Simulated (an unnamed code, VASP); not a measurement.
# Sb in VASP and in the unnamed code

File INCAR:

```
SYSTEM = Sb
PREC = Accurate ; ENCUT = 600
EDIFF = 1E-6 ; ISMEAR = 0
SIGMA = 0.1 ; LREAL = .False.
LASPH = .True. ; NELM = 60
ALGO = Normal ; ISIF = 3
LWAVE = .False. ; LCHARG = .False.
GGA = PE ; IBRION = 2
NSW = 90 ; EDIFFG = -0.04
```

The input KPOINTS:

```
regular mesh
0
Gamma
  4 4 6
  0 0 0
```

File POSCAR:

```
Sb
1.0
    5.0389761500      0.0000000000      0.0000000000
    0.0000000000      5.0389761500      0.0000000000
    0.0000000000      0.0000000000      3.5786166200
Sb
3
Direct
    0.0000000000      0.5000000000      0.5000000000
    0.5000000000      0.0000000000      0.5000000000
    0.5000000000      0.5000000000      0.5000000000
```

Input for the unnamed code:

```yaml
crystal:
  lattice:
    - [5.03897615, 0.0, 0.0]
    - [0.0, 5.03897615, 0.0]
    - [0.0, 0.0, 3.57861662]
  atoms:
    - { symbol: Sb, position: [0.0, 0.5, 0.5] }
    - { symbol: Sb, position: [0.5, 0.0, 0.5] }
    - { symbol: Sb, position: [0.5, 0.5, 0.5] }
basis:
  ecutwfc: 420
kpoints:
  mp_grid: { grid: [4, 4, 6] }
hamiltonian:
  xc: pbe
scf:
  occupations: { method: gaussian, width: 0.1 }
  lower_state_search: "off"
output:
  forces: true
  stress: true
  eigenvalues: true
relax:
  adjacent_minimum: "off"
  f_tol: 0.04
  max_steps: 70
  cell: { stress_tol: 0.4 }
```

Alike in both runs: task relaxation of cell and atoms; functional PBE; k mesh 4 × 4 × 6; occupations gaussian, width 0.1 eV; no spin polarisation.

|  | VASP | unnamed code |
| --- | --- | --- |
| version | VASP 6.6.1 | unnamed code |
| potentials or method | VASP PAW PBE potentials, release 64 (Sb) | scalar-relativistic, plane waves, PAW |
| plane-wave cutoff (eV) | 600 | 420 |
| valence electrons in the cell | 15 | 45 |

The unnamed code gave:

| Item | Value |
| --- | --- |
| gap on the k mesh at the Fermi level, each at its own relaxed structure (eV) | none |
| relaxed volume (Å³/atom) | 37.54 |
| relaxed cell length with the largest relative difference (Å) | 6.167 |
| energy change over the relaxation (meV/atom) | -1134 |

Estimate VASP's values.

gap on the k mesh at the Fermi level, each at its own relaxed structure (eV): none; relaxed volume (Å³/atom): 37.68; relaxed cell length with the largest relative difference (Å): 6.177; energy change over the relaxation (meV/atom): -1147.

A gap of «none» marks a metal or a gap that the smearing closes. The two sets of potentials don't hold the same shells in valence.

Caveats: the volume moved by over 15 % (VASP). The runs have no spin-orbit coupling, so splittings on Sb are missing.

Cost of the runs:

|  | VASP | unnamed code |
| --- | --- | --- |
| wall time | not given | 82 s |
| run on | 1 core | 1 thread |
| processor | Intel Xeon 6975P-C (Granite Rapids) | Arm Neoverse N1 |
| launch command | `mpirun -np 1 vasp_std > vasp.out` | `dft run input.yaml --threads 1 --pin off --max-ram 2560MiB --backend cpu --events-out ev --progress --plain --runs-dir out` |

Each time is that of a single run on a host shared with other jobs, which can slow it. The unnamed code's time covers its whole relaxation, of 13 steps. The unnamed code was a development build. These times show the scale of the cost.
